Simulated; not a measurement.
Geometry optimisation: input, command and trajectory.

```yaml
crystal:
  lattice:
    - [5.3445495738, 0.0, 0.0]
    - [-2.6722747869, 4.6285157027, 0.0]
    - [0.0, 0.0, 9.3370600736]
  atoms:
    - { symbol: Na, position: [0.0, 0.0, 0.25] }
    - { symbol: Na, position: [0.0, 0.0, 0.75] }
    - { symbol: Na, position: [0.3333333333, 0.6666666667, 0.5833] }
    - { symbol: Na, position: [0.6666666667, 0.3333333333, 0.0833] }
    - { symbol: Na, position: [0.3333333333, 0.6666666667, 0.9167] }
    - { symbol: Na, position: [0.6666666667, 0.3333333333, 0.4167] }
    - { symbol: Ba, position: [0.3333333333, 0.6666666667, 0.25] }
    - { symbol: Ba, position: [0.6666666667, 0.3333333333, 0.75] }
basis:
  ecutwfc: 420
kpoints:
  mp_grid: { grid: [6, 6, 2] }
hamiltonian:
  xc: pbe
scf:
  occupations: { method: gaussian, width: 0.1 }
  lower_state_search: "off"
output:
  forces: true
  stress: true
  eigenvalues: true
relax:
  adjacent_minimum: "off"
  f_tol: 0.04
  max_steps: 70
  cell: { stress_tol: 0.4 }
```

```bash
dft run input.yaml --threads 1 --pin off --max-ram 2560MiB --backend cpu --events-out ev --progress --plain --runs-dir out
```

The calculation used DFT PBE, scalar-relativistic, plane waves, PAW.

Of 9 frames 8 are shown, positions in Å and forces in eV/Å; the SCF threshold varies from step to step. Steps run on the plane waves of an earlier cell, with a Pulay correction in the pressure. The basis is chosen afresh for the last frame, the zero of the energies, and at times for earlier ones too; energy and pressure step there, also at an unchanged geometry. Here that happened at step 6 (-23 meV/atom, 0.9 GPa); the frames before carry an error of that size.

```xyz
8
Lattice="5.3445 0.0000 0.0000 -2.6723 4.6285 0.0000 0.0000 0.0000 9.3371" Properties=species:S:1:pos:R:3:forces:R:3 pbc="T T T" step=1 free_energy_over_end_meV_per_atom=410.72 pressure_GPa=9.13
Na    0.0000    0.0000    2.3343    0.0000    0.0000    0.0000
Na    0.0000    0.0000    7.0028    0.0000    0.0000    0.0000
Na    0.0000    3.0857    5.4463    0.0000    0.0000    0.0111
Na    2.6723    1.5428    0.7778    0.0000    0.0000    0.0111
Na    0.0000    3.0857    8.5593    0.0000    0.0000   -0.0111
Na    2.6723    1.5428    3.8908    0.0000    0.0000   -0.0111
Ba    0.0000    3.0857    2.3343    0.0000    0.0000    0.0000
Ba    2.6723    1.5428    7.0028    0.0000    0.0000    0.0000
8
Lattice="5.6051 0.0000 0.0000 -2.8025 4.8542 0.0000 0.0000 0.0000 9.7751" Properties=species:S:1:pos:R:3:forces:R:3 pbc="T T T" step=2 free_energy_over_end_meV_per_atom=216.56 pressure_GPa=5.38
Na    0.0000    0.0000    2.4438    0.0000    0.0000    0.0000
Na    0.0000    0.0000    7.3313    0.0000    0.0000    0.0000
Na    0.0000    3.2361    5.7201    0.0000    0.0000    0.0406
Na    2.8025    1.6181    0.8325    0.0000    0.0000    0.0406
Na    0.0000    3.2361    8.9426    0.0000    0.0000   -0.0406
Na    2.8025    1.6181    4.0550    0.0000    0.0000   -0.0406
Ba    0.0000    3.2361    2.4438    0.0000    0.0000    0.0000
Ba    2.8025    1.6181    7.3313    0.0000    0.0000    0.0000
8
Lattice="5.8656 0.0000 0.0000 -2.9328 5.0797 0.0000 0.0000 0.0000 10.2067" Properties=species:S:1:pos:R:3:forces:R:3 pbc="T T T" step=3 free_energy_over_end_meV_per_atom=97.30 pressure_GPa=2.78
Na    0.0000    0.0000    2.5517    0.0000    0.0000    0.0000
Na    0.0000    0.0000    7.6550    0.0000    0.0000    0.0000
Na    0.0000    3.3865    5.9985    0.0000    0.0000    0.0408
Na    2.9328    1.6932    0.8951    0.0000    0.0000    0.0408
Na    0.0000    3.3865    9.3116    0.0000    0.0000   -0.0408
Na    2.9328    1.6932    4.2082    0.0000    0.0000   -0.0408
Ba    0.0000    3.3865    2.5517    0.0000    0.0000    0.0000
Ba    2.9328    1.6932    7.6550    0.0000    0.0000    0.0000
8
Lattice="6.1261 0.0000 0.0000 -3.0631 5.3054 0.0000 0.0000 0.0000 10.6440" Properties=species:S:1:pos:R:3:forces:R:3 pbc="T T T" step=4 free_energy_over_end_meV_per_atom=40.88 pressure_GPa=0.74
Na    0.0000    0.0000    2.6610    0.0000    0.0000    0.0000
Na    0.0000    0.0000    7.9830    0.0000    0.0000    0.0000
Na    0.0000    3.5369    6.2917    0.0000    0.0000    0.0181
Na    3.0631    1.7685    0.9697    0.0000    0.0000    0.0181
Na    0.0000    3.5369    9.6742    0.0000    0.0000   -0.0181
Na    3.0631    1.7685    4.3522    0.0000    0.0000   -0.0181
Ba    0.0000    3.5369    2.6610    0.0000    0.0000    0.0000
Ba    3.0631    1.7685    7.9830    0.0000    0.0000    0.0000
8
Lattice="6.2328 0.0000 0.0000 -3.1164 5.3978 0.0000 0.0000 0.0000 10.8207" Properties=species:S:1:pos:R:3:forces:R:3 pbc="T T T" step=5 free_energy_over_end_meV_per_atom=35.91 pressure_GPa=-0.04
Na    0.0000    0.0000    2.7052    0.0000    0.0000    0.0000
Na    0.0000    0.0000    8.1155    0.0000    0.0000    0.0000
Na    0.0000    3.5985    6.4148    0.0000    0.0000    0.0059
Na    3.1164    1.7993    1.0044    0.0000    0.0000    0.0059
Na    0.0000    3.5985    9.8163    0.0000    0.0000   -0.0059
Na    3.1164    1.7993    4.4059    0.0000    0.0000   -0.0059
Ba    0.0000    3.5985    2.7052    0.0000    0.0000    0.0000
Ba    3.1164    1.7993    8.1155    0.0000    0.0000    0.0000
8
Lattice="6.2328 0.0000 0.0000 -3.1164 5.3978 0.0000 0.0000 0.0000 10.8207" Properties=species:S:1:pos:R:3:forces:R:3 pbc="T T T" step=6 free_energy_over_end_meV_per_atom=12.88 pressure_GPa=0.82
Na    0.0000    0.0000    2.7052    0.0000    0.0000    0.0000
Na    0.0000    0.0000    8.1155    0.0000    0.0000    0.0000
Na    0.0000    3.5985    6.4148    0.0000    0.0000    0.0056
Na    3.1164    1.7993    1.0044    0.0000    0.0000    0.0056
Na    0.0000    3.5985    9.8163    0.0000    0.0000   -0.0056
Na    3.1164    1.7993    4.4059    0.0000    0.0000   -0.0056
Ba    0.0000    3.5985    2.7052    0.0000    0.0000    0.0000
Ba    3.1164    1.7993    8.1155    0.0000    0.0000    0.0000
8
Lattice="6.3493 0.0000 0.0000 -3.1746 5.4986 0.0000 0.0000 0.0000 11.0122" Properties=species:S:1:pos:R:3:forces:R:3 pbc="T T T" step=7 free_energy_over_end_meV_per_atom=3.37 pressure_GPa=0.39
Na    0.0000    0.0000    2.7531    0.0000    0.0000    0.0000
Na    0.0000    0.0000    8.2592    0.0000    0.0000    0.0000
Na    0.0000    3.6657    6.5461    0.0000    0.0000    0.0006
Na    3.1746    1.8329    1.0400    0.0000    0.0000    0.0006
Na    0.0000    3.6657    9.9723    0.0000    0.0000   -0.0006
Na    3.1746    1.8329    4.4661    0.0000    0.0000   -0.0006
Ba    0.0000    3.6657    2.7531    0.0000    0.0000    0.0000
Ba    3.1746    1.8329    8.2592    0.0000    0.0000    0.0000
8
Lattice="6.4609 0.0000 0.0000 -3.2305 5.5953 0.0000 0.0000 0.0000 11.2054" Properties=species:S:1:pos:R:3:forces:R:3 pbc="T T T" step=9 free_energy_over_end_meV_per_atom=0.00 pressure_GPa=0.04
Na    0.0000    0.0000    2.8013    0.0000    0.0000    0.0000
Na    0.0000    0.0000    8.4040    0.0000    0.0000    0.0000
Na    0.0000    3.7302    6.6770    0.0000    0.0000   -0.0010
Na    3.2305    1.8651    1.0743    0.0000    0.0000   -0.0010
Na    0.0000    3.7302   10.1311    0.0000    0.0000    0.0010
Na    3.2305    1.8651    4.5284    0.0000    0.0000    0.0010
Ba    0.0000    3.7302    2.8013    0.0000    0.0000    0.0000
Ba    3.2305    1.8651    8.4040    0.0000    0.0000    0.0000
```

The start puts this composition into another compound's structure type, which needn't suit it. The cell swells from 28.9 to 50.6 Å³ an atom, so the end can be far from any stable crystal. At the end the space group is P6_3/mmc (tolerance 0.05 Å).

Time: 3 min on 1 thread of Intel(R) Xeon(R) Platinum 8259CL CPU @ 2.50GHz (Skylake/Cascade Lake) (shared host), peak memory 0.66 GiB.

The k mesh is coarse.